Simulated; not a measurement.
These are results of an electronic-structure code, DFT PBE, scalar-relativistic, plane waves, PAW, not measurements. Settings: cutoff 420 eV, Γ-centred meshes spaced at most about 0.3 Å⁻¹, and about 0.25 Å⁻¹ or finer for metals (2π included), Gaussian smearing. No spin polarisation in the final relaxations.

All energies are static (0 K, no zero-point motion). All come from trial cells, and lower structures may exist.

Task: These unrelaxed guesses for TaMo2Au2 are each relaxed within their symmetry. Order them by the energy at which they end, lowest first.
A.

Space group P-3m1 (No. 164). a = 4.165 Å, b = 4.165 Å, c = 6.891 Å, α = 90.00°, β = 90.00°, γ = 120.00°
```csv
atom,site,symmetry,x,y,z
Ta,1a,-3m.,0.0000,0.0000,0.0000
Mo,2d,3m.,0.6667,0.3333,0.3643
Au,2d,3m.,0.6667,0.3333,0.7269
```

B.

Space group P4/mbm (No. 127). a = 6.957 Å, b = 6.957 Å, c = 4.100 Å, α = 90.00°, β = 90.00°, γ = 90.00°
| atom | site | symmetry | x | y | z |
| --- | --- | --- | --- | --- | --- |
| Ta | 2a | 4/m.. | 0.0000 | 0.0000 | 0.0000 |
| Mo | 4h | m.2m | 0.1785 | 0.6785 | 0.5000 |
| Au | 4g | m.2m | 0.3802 | 0.8802 | 0.0000 |

C.

Space group I4/mmm (No. 139). a = 4.351 Å, b = 4.351 Å, c = 9.970 Å, α = 90.00°, β = 90.00°, γ = 90.00°
| atom | site | symmetry | x | y | z |
| --- | --- | --- | --- | --- | --- |
| Ta | 2a | 4/mmm | 0.0000 | 0.0000 | 0.0000 |
| Mo | 4e | 4mm | 0.5000 | 0.5000 | 0.1150 |
| Au | 4d | -4m2 | 0.0000 | 0.5000 | 0.2500 |

Result: A (ends in P-3m1, 0 meV/atom), C (ends in I4/mmm, 260 meV/atom), B (ends in P4/mbm, 295 meV/atom). Even the lowest end lies +0.22 eV/atom against the elements.

Spin–orbit coupling, which can matter for Au and Ta, is left out. Cells relaxed within their symmetry can be saddle points. Some structure types and database cells were kept out of the candidates from the start, so a known form may be missing.

Timing: 3 of the runs behind this (PBE cell relaxation; inputs of 5 to 10 atoms) took 3.2 to 14 min of wall time each, on one thread of Arm Neoverse N1. Launch command: `dft run input.yaml --threads 1 --pin off --max-ram 2560MiB --backend cpu --events-out ev --progress --plain --runs-dir out`. The hosts were shared, so the times are rough. The program was a development build.
